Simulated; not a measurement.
Here is an unrelaxed guess for RhSeI.

```cif
data_structure
_symmetry_space_group_name_H-M 'P4/nmm:1'
_symmetry_Int_Tables_number 129
_cell_length_a 6.0598
_cell_length_b 6.0598
_cell_length_c 5.1036
_cell_angle_alpha 90.000
_cell_angle_beta 90.000
_cell_angle_gamma 90.000
_cell_volume 187.41
loop_
_atom_site_label
_atom_site_type_symbol
_atom_site_symmetry_multiplicity
_atom_site_Wyckoff_symbol
_atom_site_fract_x
_atom_site_fract_y
_atom_site_fract_z
_atom_site_occupancy
Rh1 Rh 2 b 0.00000 0.00000 0.50000 1
Se1 Se 2 a 0.00000 0.00000 0.00000 1
I1 I 2 c 0.50000 0.00000 0.01019 1
```

Level of theory: DFT PBE, scalar-relativistic, plane waves, PAW. Plane waves to 420 eV, a k mesh through Γ of 4×4×4 on the computed 6-atom cell and Gaussian smearing (0.10 eV); collinear spin from starting moments 1.0 1.0 0.0 0.0 0.0 0.0 μB.

Energies over the elements count from the elements' standard structures at the same level, with no fitted energy shifts.

Task: What does a single point on this coarse mesh give?

Result: The pressure is -2.7 GPa (the mean over three directions, positive in compression), the largest force is 0.07 eV/Å, and the energy is +0.93 eV/atom against the elements. The shortest distance is 2.55 Å.

Task: Is it a good guess?

Result: A rough one: relaxing gains about 0.75 eV/atom (the start's value is from the coarse mesh, so the gain is rough) in 23 ionic steps and ends at +0.18 eV/atom on the finer mesh. The symmetry goes from P4/nmm (No. 129) to P4/mmm (No. 123), and the primitive cell from 6 to 3 atoms. The volume per atom shrinks by 17.1 %, from 31.2 to 25.9 Å³. The shortest distance goes from 2.55 Å (Rh–Se) to 2.34 Å (Rh–Se). Conventional cell: a = 4.077 Å, c = 4.671 Å. Rh has 2 Se at 2.34 Å and 4 I at 2.88 Å; Se is surrounded by 2 Rh at 2.34 Å; around I lie 4 Rh at 2.88 Å.

The last run used an 8×8×8 mesh for its 6-atom cell and Gaussian smearing of 0.10 eV. These runs have no spin–orbit coupling, which can matter for I. The reference forms of I and Se are held partly by dispersion forces, which this level lacks. The relaxation can't lower the symmetry of the start, and the grade says only how near the guess is to its own end. A structure relaxed within its symmetry needn't be a true minimum.

Wall times with 6 atoms in the input, where recorded: PBE single point, 19 s; PBE cell relaxation (2 runs), 70 s to 2.8 min each. They ran on one thread of AMD EPYC 9R45 (Zen 5). Launch command: `dft run input.yaml --threads 1 --pin off --max-ram 2560MiB --backend cpu --events-out ev --progress --plain --runs-dir out`. This isn't a like-for-like benchmark. The hosts were shared, so the times are rough. The program was a development build.
